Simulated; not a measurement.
The calculation used DFT PBE, scalar-relativistic, plane waves, PAW. The screen uses 420 eV, coarse Γ-centred meshes (up to 0.6 Å⁻¹ on the start cell), Gaussian smearing of 0.2 eV, tolerances of 0.08 eV/Å and 0.8 GPa and 16 steps at most, with the symmetry of each start kept. No spin polarisation. Energies are free energies per atom, good to about 0.1 eV/atom between metallic cells, end volumes are rough, and groups of ends are read at 0.1 Å.

Two trial cells of Ca₂Al₂O₃, not yet relaxed:

A.

```yaml
crystal:
  lattice:
    - [-3.70000, 3.70000, 3.70000]
    - [3.70000, -3.70000, 3.70000]
    - [3.70000, 3.70000, -3.70000]
  atoms:
    - { symbol: Ca, position: [0.02000, 0.50000, 0.00000] }
    - { symbol: Ca, position: [0.00000, 0.02000, 0.50000] }
    - { symbol: Ca, position: [0.50000, 0.00000, 0.02000] }
    - { symbol: Ca, position: [0.48000, 0.48000, 0.48000] }
    - { symbol: Al, position: [0.50000, 0.00000, 0.55000] }
    - { symbol: Al, position: [0.55000, 0.50000, 0.00000] }
    - { symbol: Al, position: [0.00000, 0.55000, 0.50000] }
    - { symbol: Al, position: [0.95000, 0.95000, 0.95000] }
    - { symbol: O, position: [0.48000, 0.75000, 0.23000] }
    - { symbol: O, position: [0.25000, 0.27000, 0.02000] }
    - { symbol: O, position: [0.75000, 0.23000, 0.48000] }
    - { symbol: O, position: [0.02000, 0.25000, 0.27000] }
    - { symbol: O, position: [0.27000, 0.02000, 0.25000] }
    - { symbol: O, position: [0.23000, 0.48000, 0.75000] }
```

B.

```yaml
crystal:
  lattice:
    - [-2.70988, 2.70988, 3.74861]
    - [2.70988, -2.70988, 3.74861]
    - [2.70988, 2.70988, -3.74861]
  atoms:
    - { symbol: Ca, position: [0.82513, 0.82513, 0.00000] }
    - { symbol: Ca, position: [0.17487, 0.17487, 0.00000] }
    - { symbol: Al, position: [0.75000, 0.25000, 0.50000] }
    - { symbol: Al, position: [0.25000, 0.75000, 0.50000] }
    - { symbol: O, position: [0.50000, 0.00000, 0.50000] }
    - { symbol: O, position: [0.00000, 0.50000, 0.50000] }
    - { symbol: O, position: [0.50000, 0.50000, 0.00000] }
```

**Question.** Does the order of the two change on relaxation?

**Answer.** As given, A is lower by 1.47 eV/atom. Relaxed, A is lower by 1.13 eV/atom, so the order holds. A goes from I2_13 at 14.5 Å³/atom to I2_13 at 14.5 Å³/atom and gains 0.42 eV/atom. B goes from I4/mmm at 15.7 Å³/atom to I4/mmm at 23.2 Å³/atom and gains 0.77 eV/atom. The closest pair in A goes from Al–O at 2.07 Å to Al–O at 1.86 Å. The closest pair in B goes from Al–O at 1.87 Å to Al–O at 1.79 Å. At the end: counting O atoms around Al and Ca (those within 1.25 times the shortest such distance or 1.15 times the sum of covalent radii; a plus sign parts nearer from farther groups), A has Ca 3+3, Al 3 and B has Ca 1, Al 2.

Timing: of two of the runs behind this (PBE cell relaxation; inputs of 7 to 14 atoms), the shorter took 18 s of wall time and the longer 19 s, on one thread of Intel Xeon 6975P-C (Granite Rapids). Launch command: `dft run input.yaml --threads 1 --pin off --max-ram 2560MiB --backend cpu --events-out ev --progress --plain --runs-dir out`. The hosts were shared, so the times are rough. The program was a development build.
